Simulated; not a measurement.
**Structures of As3Au: which is lowest?**

Plane-wave DFT with scalar-relativistic PAW potentials, cutoff 420 eV, Γ-centred meshes chosen by cell and gap, Gaussian smearing with energies taken to zero width. Every cell was relaxed (cell and atoms) in a run of its own, within the symmetry of its start. Functional: PBE.

Relaxed structures (starts from databases or built by putting these elements on another compound's sites):
A. I4/mmm, 4 atoms in the computed cell, a = 3.912 Å, c = 10.274 Å; sites (symmetry × multiplicity) As -4m2 × 4 + 4/mmm × 2, Au 4/mmm × 2; start: built
B. Pm-3m, 4 atoms in the computed cell, a = 4.259 Å; sites (symmetry × multiplicity) As 4/mm.m × 3, Au m-3m × 1; start: built
C. Fm-3m, 4 atoms in the computed cell, a = 6.739 Å; sites (symmetry × multiplicity) As -43m × 8 + m-3m × 4, Au m-3m × 4; start: built

Problem. Rank them by energy. Could pressure change the order?

Solution.
| structure | group | E − E(lowest) (meV/atom) | V (Å³/atom) | gap on mesh (eV) |
| --- | --- | --- | --- | --- |
| C | Fm-3m | 0.0 | 19.13 | 0.00 |
| A | I4/mmm | 13.4 | 19.65 | 0.00 |
| B | Pm-3m | 48 | 19.31 | 0.00 |

C is lowest, 13 meV/atom under A. The lowest is also the densest of these, so pressure wouldn't bring one of the others in at first order. Other structures may lie lower than all of these, and vibrations aren't counted.

Spin-orbit coupling is left out, which matters for the bands of heavy elements.

Run times: 3 timed runs behind this (PBE cell relaxation; inputs of 4 atoms) took 45 s to 17 min of wall time each, on one thread of Arm Neoverse V1 or Intel Xeon Platinum 8375C (Ice Lake). Launch command: `dft run input.yaml --threads 1 --pin off --max-ram 2560MiB --backend cpu --events-out ev --progress --plain --runs-dir out`. The hosts were shared with other jobs. The program was a development build.
